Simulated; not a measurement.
**K3B6BrO10: Field gradients at the nuclei**

The cell is a refined structure from the COD, ions relaxed with PBE at fixed cell.

Space group R3m:H (No. 160); a = 10.1252, c = 8.8687 Å, γ = 120.00°.

| site | Wyckoff | site symmetry | x | y | z |
| --- | --- | --- | --- | --- | --- |
| K | 9b | .m | 0.8466 | 0.6933 | 0.2154 |
| B4 | 9b | .m | 0.0872 | 0.1745 | 0.5457 |
| B7 | 9b | .m | 0.3007 | 0.1503 | 0.6608 |
| Br | 3a | 3m | 0.0000 | 0.0000 | 0.9990 |
| O11 | 3a | 3m | 0.0000 | 0.0000 | 0.5538 |
| O12 | 9b | .m | 0.1105 | 0.8895 | 0.3880 |
| O15 | 18c | 1 | 0.2338 | 0.2349 | 0.6245 |

One atom of each set is listed; the run and its k-mesh use a cell of 20 atoms with edges of 6.55, 6.55, 6.55 Å.

Computed with an electronic-structure code: DFT, r2SCAN, plane waves and PAW, scalar-relativistic, 500 eV cutoff, Γ-centred 4×4×4 k-points, Fermi–Dirac smearing 0.02 eV.

V_zz is the principal component of the electric field gradient with the largest magnitude, η = (V_xx − V_yy)/V_zz and C_Q = eQV_zz/h.

K-41: I = 3/2, Q = 73.40 mb; ¹⁰B: I = 3, Q = 84.59 mb; ⁷⁹Br: I = 3/2, Q = 308.7 mb; O-17: I = 5/2, Q = -25.58 mb. Quadrupole moments are those of Pyykkö's year-2017 table.

Task: Which values are expected at the nuclei?

Result: 

| site | atoms | first shell | V_zz (10²¹ V/m²) | η | C_Q (MHz) |
| --- | --- | --- | --- | --- | --- |
| K | 3 | 6 O at 2.78–2.85 Å, 2 Br at 3.30–3.32 Å; also 2 B at 3.14 Å | 1.52 | 0.30 | 2.69 |
| B4 | 3 | 4 O at 1.46–1.53 Å | 0.64 | 0.18 | 1.31 |
| B7 | 3 | 3 O at 1.37–1.38 Å | 2.60 | 0.06 | 5.32 |
| Br | 1 | 6 K at 3.30–3.32 Å | -2.74 | 0.00 | -20.4 |
| O11 | 1 | 3 B at 1.53 Å | -13.66 | 0.00 | 8.45 |
| O12 | 3 | 2 B at 1.38–1.46 Å, angle 129°; also 2 K at 2.85 Å | 10.57 | 0.89 | -6.54 |
| O15 | 6 | 2 B at 1.37–1.47 Å, angle 124°; also 2 K at 2.78–2.79 Å | 8.36 | 0.03 | -5.17 |

An axis of threefold or higher order runs through Br and O11, so V_zz lies along it and η is zero. At B7 V_zz stands upright on the plane through its three neighbours (within 5°). At O15 V_zz runs parallel to the line that joins its two neighbours (within 1°).

The largest force is 0.3 eV/Å, so the atoms aren't at the calculated equilibrium and relaxing them would move these values.

Run time: the run behind this (20 atoms in its input) took 91 s of wall time on one thread of Arm Neoverse V1. Launch command: `dft run input.yaml --threads 1 --pin off --max-ram 2560MiB --backend cpu --events-out ev --progress --plain --runs-dir out`. The host was shared with other jobs. The program was a development build.
